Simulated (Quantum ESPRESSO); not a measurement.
Something may be wrong with this Quantum ESPRESSO 7.5 calculation of ZrCl.

pw.in

```
&CONTROL
  calculation = 'scf'
  prefix = 'pwscf'
  outdir = './tmp'
  pseudo_dir = './pseudo'
  tprnfor = .true.
  tstress = .true.
  disk_io = 'nowf'
/
&SYSTEM
  ibrav = 0
  nat = 2
  ntyp = 2
  ecutwfc = 63
  ecutrho = 506
  nbnd = 16
  occupations = 'smearing'
  smearing = 'fd'
  degauss = 0.00367493
  nspin = 2
  noncolin = .true.
/
&ELECTRONS
  conv_thr = 4d-10
  electron_maxstep = 80
  mixing_beta = 0.5
/
ATOMIC_SPECIES
Zr    91.2240 Zr_pbe_v1.uspp.F.UPF
Cl    35.4500 cl_pbe_v1.4.uspp.F.UPF
CELL_PARAMETERS angstrom
   3.3081400000    0.0000000000    0.0000000000
  -1.6540700000    2.8649400000    0.0000000000
   0.0000000000    0.0000000000    4.9216000000
ATOMIC_POSITIONS crystal
Zr     0.0000000000    0.0000000000    0.0000000000
Cl     0.0000000000    0.0000000000    0.5000000000
K_POINTS automatic
9 9 6 0 0 0
```

Potentials or basis: SSSP 1.3 efficiency PBE.

Run with:

```bash
$ OMP_NUM_THREADS=1 pw.x -in pw.in > pw.out
```

pw.out:

```text
This program is part of the open-source Quantum ESPRESSO suite
     for quantum simulation of materials; please cite
         "P. Giannozzi et al., J. Phys.:Condens. Matter 21 395502 (2009);
         "P. Giannozzi et al., J. Phys.:Condens. Matter 29 465901 (2017);
         "P. Giannozzi et al., J. Chem. Phys. 152 154105 (2020);
     in publications or presentations arising from this work. More details at

 %%%%%%%%%%%%%%%%%%%%%%%%%%%%%%%%%%%%%%%%%%%%%%%%%%%%%%%%%%%%%%%%%%%%%%%%%%%%%%
     Error in routine iosys (1):
     noncolin .and. nspin==2 are conflicting flags
 %%%%%%%%%%%%%%%%%%%%%%%%%%%%%%%%%%%%%%%%%%%%%%%%%%%%%%%%%%%%%%%%%%%%%%%%%%%%%%

     stopping ...
```

**Question.** Diagnose the run.

**Answer.** The input was rejected before any iteration. The input holds a flaw that was put in on purpose: collinear and non-collinear spin both asked (nspin = 2; noncolin = yes).

Time and hardware: the PBE single point behind this (2 atoms in its input) lasted 0.02 s of wall time on one thread of Intel Xeon Platinum 8375C (Ice Lake). The host was shared with other jobs, which can slow a run.
